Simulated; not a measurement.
## Equation of state of lanthanum, simple cubic

These are results of DFT, RPBE, plane waves (420 eV) with PAW, scalar-relativistic, not measurements. The PAW files were generated under PBE, with cores re-solved for the functional.

The cell is scaled uniformly from the relaxed one, with fractional coordinates and shape fixed. Energies are extrapolated to zero smearing, pressures are those at the given smearing. Magnetic state: spin not included.

```tsv
V (Å³/atom)	E − E₀ (meV/atom)	P (GPa)
34.158	40.2	3.35
35.710	16.0	2.05
37.263	3.3	0.97
38.815	0.1	0.08
40.368	4.7	-0.67
41.921	15.7	-1.29
43.473	32.1	-1.82
```

**Question.** Fit a third-order Birch-Murnaghan equation.

**Answer.** V₀ = 38.63 Å³/atom, B₀ = 20 GPa, B₀′ = 3.7.

Cost: 7 timed runs behind this (RPBE equation of state) took 0.57 to 0.81 s of wall time each (median 0.6 s), on 2 threads of Intel Xeon Platinum 8488C (Sapphire Rapids). The hosts were shared with other jobs. The program was a development build.
